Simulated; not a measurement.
## SiGe₂C₃: rattling a relaxed structure

The structure comes from a generated guess, relaxed at this level; another structure or a mixture of phases may lie lower.

These are results of DFT PBE, scalar-relativistic, plane waves, PAW, not measurements. Cutoff 420 eV; k points 12×12×4 on the computed 6-atom cell (Γ-centred); Gaussian smearing, width 0.02 eV; no spin polarisation.

The cell below (6 atoms, space group P3m1 (No. 156)) is relaxed within its symmetry.

```xyz
6
Lattice="3.2040 0.0000 0.0000 -1.6020 2.7748 0.0000 0.0000 0.0000 7.8526" Properties=species:S:1:pos:R:3 pbc="T T T"
Si    0.0000    1.8498    5.2242
Ge    0.0000    0.0000    7.8305
Ge    1.6020    0.9249    2.6489
C     0.0000    0.0000    5.8201
C     0.0000    1.8498    3.3377
C     1.6020    0.9249    0.6596
```

For the test a repeat of it with 12 atoms (edges 3.20, 3.20, 15.71 Å) was strained at random (σ = 1.5 % a component), the atoms were moved at random (σ = 0.05 Å), and all was relaxed again on a coarse 6×6×1 mesh (in the run’s order of axes) with 0.10 eV smearing, with no symmetry imposed.

Task: Is the structure stable against such a distortion?

Result: It returns, within 1 meV/atom of the unmoved cell on that mesh and with the same symmetry when read at 0.1 Å. No instability shows in this cell; modes of other wave vectors, which need another repeat, aren't tested.

Wall times, where recorded: PBE single point (12 atoms), 4.4 s; PBE cell relaxation (2 runs, 6 to 12 atoms), 46 to 90 s each. They ran on one thread of Arm Neoverse V2. Launch command: `dft run input.yaml --threads 1 --pin off --max-ram 2560MiB --backend cpu --events-out ev --progress --plain --runs-dir out`. The times give a sense of scale, and aren't a controlled comparison. The hosts were shared with other jobs. The program was a development build.
